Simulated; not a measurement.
These are results of DFT PBE, scalar-relativistic, plane waves, PAW, not measurements. Settings: cutoff 420 eV, Γ-centred meshes spaced at most about 0.3 Å⁻¹, and about 0.25 Å⁻¹ or finer for metals (2π included), Gaussian smearing. Spin is collinear in cells that carry moments; the others ran without spin or lost their moments.

Each guess is relaxed in cell and atoms at zero pressure, on a coarse mesh first where it starts far from rest and then on a converged one. The steps can't lower the symmetry of the start, but it can rise. Energies are static (0 K, no zero-point motion).

Two unrelaxed guesses for MoWS4:

A. (collinear spin from parallel moments)

```xyz
6
Lattice="0.0000 3.9623 3.9623 3.9623 0.0000 3.9623 3.9623 3.9623 0.0000" Properties=species:S:1:pos:R:3 pbc="T T T"
Mo    1.9812    1.9812    1.9812
W     3.9623    3.9623    3.9623
S     4.9417    4.9417    6.9453
S     6.9453    4.9417    4.9417
S     4.9417    6.9453    4.9417
S     6.9453    6.9453    6.9453
```

B. (collinear spin from parallel moments)

```xyz
6
Lattice="0.0000 4.1481 4.1481 4.1481 0.0000 4.1481 4.1481 4.1481 0.0000" Properties=species:S:1:pos:R:3 pbc="T T T"
Mo    6.2221    6.2221    6.2221
W     2.0740    2.0740    2.0740
S     1.0267    1.0267    1.0267
S     3.1214    3.1214    1.0267
S     3.1214    1.0267    3.1214
S     1.0267    3.1214    3.1214
```

Question: Do they relax into the same structure? If not, which is lower?

Answer: No. B ends lower, by 0.67 eV/atom. A: F-43m at 20.7 Å³/atom → F-43m at 14.8 Å³/atom; B: F-43m at 23.8 Å³/atom → F-43m at 34.8 Å³/atom. Counting S atoms around Mo and W (those within 1.25 times the shortest such distance or 1.15 times the sum of covalent radii; the shortest distance is added where it is long for a bond), the end of A has Mo 12, W 12 and the end of B has Mo 12 from 3.9 Å, W 4. End of A. Conventional cell: a = 7.076 Å. Mo is surrounded by 12 S at 2.93 Å and 4 W at 3.06 Å; W is surrounded by 12 S at 2.93 Å and 4 Mo at 3.06 Å; around S lie 6 S at 2.50 Å, 3 W at 2.93 Å and 3 Mo at 2.93 Å. End of B. Conventional cell: a = 9.417 Å. Mo is surrounded by 12 S at 3.88 Å (long contacts); W is surrounded by 4 S at 2.20 Å; S has 1 W at 2.20 Å, 3 S at 3.07 Å, 3 S at 3.59 Å and 3 Mo at 3.88 Å.

Ends held by symmetry can be saddle points. Neither end is the lowest form computed: that has space group P-6m2 (No. 187) and lies 1.68 eV/atom below the better end. Even the lowest of the cells shown lies +0.82 eV/atom against the elements. No dispersion correction is applied, so the spacing and binding between layers, chains or molecules are poorly described (F-43m at 34.8 Å³/atom), and this can change margins and order among such cells. These runs have no spin–orbit coupling, which can matter for W. The magnetic state reached may not be the lowest. Some structure types and database cells were kept out of the candidates from the start, so a known form may be missing.
